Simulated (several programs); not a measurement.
**What each method gives for BaO (NiAs type)**

BaO, NiAs type, relaxed with r2SCAN in the unnamed code, was computed with several methods. Space group P6_3/mmc (No. 194), hexagonal; conventional cell a = 3.811 Å, c = 6.727 Å, 21.15 Å³ an atom. Ba is surrounded by 6 O at 2.77 Å; O is surrounded by 6 Ba at 2.77 Å. The calculation is spin-unpolarised, and the structure need not be a phase that has been made.

```
Ba O
1.0
     3.81109    0.00000    0.00000
    -1.90554    3.30050    0.00000
     0.00000    0.00000    6.72726
Ba O
2 2
Direct
  0.00000 0.00000 0.00000
  0.00000 0.00000 0.50000
  0.33333 0.66667 0.25000
  0.66667 0.33333 0.75000
```

Gaps and times are for a single point on this cell; volume and bulk modulus come from each method's own relaxation or energy curve at fixed shape, which is too stiff where a cell has free coordinates or axes. Times are rough, from shared hosts (Arm Neoverse V1). A dagger marks a closed or tiny gap in a crystal that DFT finds insulating: a failure of the method or a wrong SCF state. A double dagger marks a value from a curve with shape and coordinates held. PM6 (MOPAC), PM7 (MOPAC), GFN2-xTB (tblite) treat a cluster of cells at its zone centre, which samples few k points: where these miss a band edge, the gap comes out too large for that reason alone. Gaps from k meshes are read at a limited set of points (mesh, symmetry points, PBE's band edges), so each method's own least gap may be somewhat smaller. xTB and the PM methods were fitted mostly to molecules, and can miss a solid's gap by electronvolts. Minimal bases can be far off for gaps. Times of the plane-wave ladder aren't listed, since it ran on unlike processors and cards. GLLB-SC's gap includes the derivative discontinuity. G0W0 is at finite bands, cutoff and mesh. d marks a direct gap, i an indirect one (no mark: not told apart), a dash a value that wasn't computed or didn't pass its checks.

| method | kind | gap (eV) | own volume (Å³/atom) | bulk modulus (GPa) | atoms computed | processor time |
| --- | --- | --- | --- | --- | --- | --- |
| PBEsol | semilocal | – | 20.47 | – | 4 | – |
| light PBE (260 eV and a coarse mesh) | light plane-wave | 2.39 i | – | – | 4 | 1.4 s |
| LDA | semilocal | 2.21 i | 19.81 | – | 4 | – |
| PBE | semilocal | 2.32 i | 21.52 | 66‡ | 4 | – |
| GFN2-xTB (tblite) | tight binding | 0.00† | – | – | cluster | – |
| PBE/SZV (CP2K) | small basis | overlap 0.21† | – | – | 4 | – |
| PM7 (MOPAC) | semi-empirical | 2.33 | – | – | cluster | – |
| r2SCAN | semilocal | 2.73 i | 21.15 | 74‡ | 4 | – |
| PBE/DZVP (CP2K) | small basis | 2.10 i | 22.39‡ | 67‡ | 4 | – |
| PBE+SOC | semilocal | 2.32 i | – | – | 4 | – |
| GLLB-SC (GPAW) | model potential | 5.12 | – | – | 4 | – |
| LC-ωPBE | hybrid | 9.01 i | – | – | 4 | – |
| PM6 (MOPAC) | semi-empirical | 2.84 | – | – | cluster | – |
| DDH-PBE0 | hybrid | 4.22 i | – | – | 4 | – |
| PBE0 | hybrid | 4.39 i | – | – | 4 | – |
| r2SCAN0 | hybrid | 4.67 i | – | – | 4 | – |
| HSE06 | hybrid | 3.65 i | 21.03 | – | 4 | – |
| HSE06+SOC | hybrid | 3.65 i | – | – | 4 | – |
| G0W0@PBE (220 eV screening cutoff) | many-body | 3.63 | – | – | 4 | – |

Against HSE06 (3.65 eV) and with closed or daggered gaps left aside, the nearest gap at the points sampled is that of HSE06+SOC (0.00 eV) and the farthest that of LC-ωPBE (+5.36 eV). HSE06 is only a yardstick of convenience, and nearness to it can be luck.

Volumes against r2SCAN's: PBEsol -3.2 %, LDA -6.3 %, PBE +1.7 %, HSE06 -0.6 %.

Runs without a result: GFN1-xTB (tblite) (single point), PBE/single zeta (GPAW) (single point, out of time).

Only the rows marked +SOC include spin-orbit coupling.
